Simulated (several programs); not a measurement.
# Many methods on one cell: Cu2Se (antifluorite)

Cu2Se (antifluorite), relaxed with r2SCAN in the unnamed code, was computed with several methods. The symmetry is Fm-3m (No. 225, cubic); a = 5.775 Å in the conventional setting, 16.05 Å³ an atom. Se is surrounded by 8 Cu at 2.50 Å; Cu is surrounded by 4 Se at 2.50 Å. All values are calculated for a non-magnetic cell, which may be hypothetical.

```cif
data_structure
_symmetry_space_group_name_H-M 'P 1'
_symmetry_Int_Tables_number 1
_cell_length_a 4.0835
_cell_length_b 4.0835
_cell_length_c 4.0835
_cell_angle_alpha 60.000
_cell_angle_beta 60.000
_cell_angle_gamma 60.000
_cell_volume 48.15
loop_
_atom_site_label
_atom_site_type_symbol
_atom_site_fract_x
_atom_site_fract_y
_atom_site_fract_z
_atom_site_occupancy
Se1 Se 0.00000 0.00000 0.00000 1
Cu1 Cu 0.25000 0.25000 0.25000 1
Cu2 Cu 0.75000 0.75000 0.75000 1
```

Gaps and times are for a single point on this cell; volume and bulk modulus come from each method's own relaxation or energy curve at fixed shape. Times are rough, from shared hosts (Arm Neoverse V1). PM7 (MOPAC), GFN1-xTB (tblite), GFN2-xTB (tblite) treat a cluster of cells at its zone centre, which samples few k points: where these miss a band edge, the gap comes out too large for that reason alone. Gaps from k meshes are read at a limited set of points (mesh, symmetry points, PBE's band edges), so each method's own least gap may be somewhat smaller. xTB and the PM methods were fitted mostly to molecules, and can miss a solid's gap by electronvolts. Minimal bases can be far off for gaps. 

```json
{"method": "PBEsol", "kind": "semilocal", "gap (eV)": "–", "own volume (Å³/atom)": "15.58", "bulk modulus (GPa)": "–", "atoms computed": "3", "processor time": "–"}
{"method": "light PBE (260 eV and a coarse mesh)", "kind": "light plane-wave", "gap (eV)": "0", "own volume (Å³/atom)": "–", "bulk modulus (GPa)": "–", "atoms computed": "3", "processor time": "1.3 s"}
{"method": "PBE", "kind": "semilocal", "gap (eV)": "0", "own volume (Å³/atom)": "16.55", "bulk modulus (GPa)": "82", "atoms computed": "3", "processor time": "–"}
{"method": "LDA", "kind": "semilocal", "gap (eV)": "overlap 0.01", "own volume (Å³/atom)": "15.05", "bulk modulus (GPa)": "–", "atoms computed": "3", "processor time": "–"}
{"method": "PBE/single zeta (GPAW)", "kind": "small basis", "gap (eV)": "overlap 0.60", "own volume (Å³/atom)": "–", "bulk modulus (GPa)": "–", "atoms computed": "3", "processor time": "–"}
{"method": "GFN1-xTB (tblite)", "kind": "tight binding", "gap (eV)": "0", "own volume (Å³/atom)": "17.36", "bulk modulus (GPa)": "82", "atoms computed": "cluster", "processor time": "–"}
{"method": "r2SCAN", "kind": "semilocal", "gap (eV)": "0", "own volume (Å³/atom)": "16.05", "bulk modulus (GPa)": "92", "atoms computed": "3", "processor time": "–"}
{"method": "GFN2-xTB (tblite)", "kind": "tight binding", "gap (eV)": "2.39", "own volume (Å³/atom)": "–", "bulk modulus (GPa)": "–", "atoms computed": "cluster", "processor time": "–"}
{"method": "PBE/SZV (CP2K)", "kind": "small basis", "gap (eV)": "0", "own volume (Å³/atom)": "–", "bulk modulus (GPa)": "–", "atoms computed": "3", "processor time": "–"}
{"method": "PBE+SOC", "kind": "semilocal", "gap (eV)": "0", "own volume (Å³/atom)": "–", "bulk modulus (GPa)": "–", "atoms computed": "3", "processor time": "–"}
{"method": "PBE/DZVP (CP2K)", "kind": "small basis", "gap (eV)": "0", "own volume (Å³/atom)": "16.88", "bulk modulus (GPa)": "80", "atoms computed": "3", "processor time": "–"}
{"method": "PBE0", "kind": "hybrid", "gap (eV)": "0.59 d", "own volume (Å³/atom)": "–", "bulk modulus (GPa)": "–", "atoms computed": "3", "processor time": "–"}
{"method": "PM7 (MOPAC)", "kind": "semi-empirical", "gap (eV)": "2.50", "own volume (Å³/atom)": "–", "bulk modulus (GPa)": "–", "atoms computed": "cluster", "processor time": "–"}
```

Volumes against r2SCAN's: PBEsol -2.9 %, PBE +3.1 %, LDA -6.3 %, GFN1-xTB (tblite) +8.2 %, PBE/DZVP (CP2K) +5.2 %.

With PBE and r2SCAN the bands overlap or touch, or nearly. Semilocal functionals can close a real gap, so this doesn't show a metal; small gaps of other methods may in turn close between the points read or with spin-orbit coupling, and the solid may be a semimetal.

Only the rows marked +SOC include spin-orbit coupling.
